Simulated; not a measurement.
Computed with DFT PBE, scalar-relativistic, plane waves, PAW. All cells share a 420 eV cutoff and Γ-centred k meshes spaced at most about 0.3 Å⁻¹ (about 0.25 or finer for metals, 2π included). No spin polarisation.

Each guess is relaxed in cell and atoms at zero pressure, on a coarse mesh first where it starts far from rest and then on a converged one. The steps can't lower the symmetry of the start, but it can rise. Energies are static (0 K, no zero-point motion).

Two unrelaxed guesses for Cu4Sn:

A.

Space group I4/m (No. 87). a = 6.303 Å, b = 6.303 Å, c = 3.986 Å, α = 90.00°, β = 90.00°, γ = 90.00°
| atom | site | symmetry | x | y | z |
| --- | --- | --- | --- | --- | --- |
| Cu | 8h | m.. | 0.9000 | 0.7000 | 0.5000 |
| Sn | 2a | 4/m.. | 0.0000 | 0.0000 | 0.0000 |

B.

Space group P6_3/mmc (No. 194). a = 2.701 Å, b = 2.701 Å, c = 25.067 Å, α = 90.00°, β = 90.00°, γ = 120.00°
| atom | site | symmetry | x | y | z |
| --- | --- | --- | --- | --- | --- |
| Cu | 4f | 3m. | 0.3333 | 0.6667 | 0.9500 |
| Cu | 4f | 3m. | 0.3333 | 0.6667 | 0.1500 |
| Sn | 2d | -6m2 | 0.3333 | 0.6667 | 0.7500 |

Question: Where do they end, and which end is lower?

Answer: A ends lower, by 258 meV/atom. A: I4/m at 15.8 Å³/atom → I4/m at 14.0 Å³/atom; B: P6_3/mmc at 15.8 Å³/atom → P6_3/mmc at 15.2 Å³/atom. Counting all near atoms (those within 1.25 times the shortest distance at each site; a plus sign parts nearer from farther groups; a slash parts the counts of unlike sites), the end of A has Cu 12, Sn 12 and the end of B has Cu 3+9/6+6, Sn 12. End of A. Conventional cell: a = 6.069 Å, c = 3.813 Å. Around Cu lie 9 Cu at 2.58–2.80 Å and 3 Sn at 2.70–2.75 Å; Sn is surrounded by 12 Cu at 2.70–2.75 Å. End of B. Conventional cell: a = 2.938 Å, c = 20.300 Å. Around Cu on its first site lie 3 Cu at 2.52 Å, 3 Sn at 2.83 Å and 6 Cu at 2.94 Å; around Cu on its second site lie 6 Cu at 2.52–2.53 Å and 6 Cu at 2.94 Å; Sn is surrounded by 6 Cu at 2.83 Å and 6 Sn at 2.94 Å.

Cells without such a test can be saddle points. Shaken at random and relaxed again, the end of A came back. Even the lowest of the cells shown lies +0.03 eV/atom against the elements. Some candidate types were left out of the draw beforehand, so a known form may be missing.
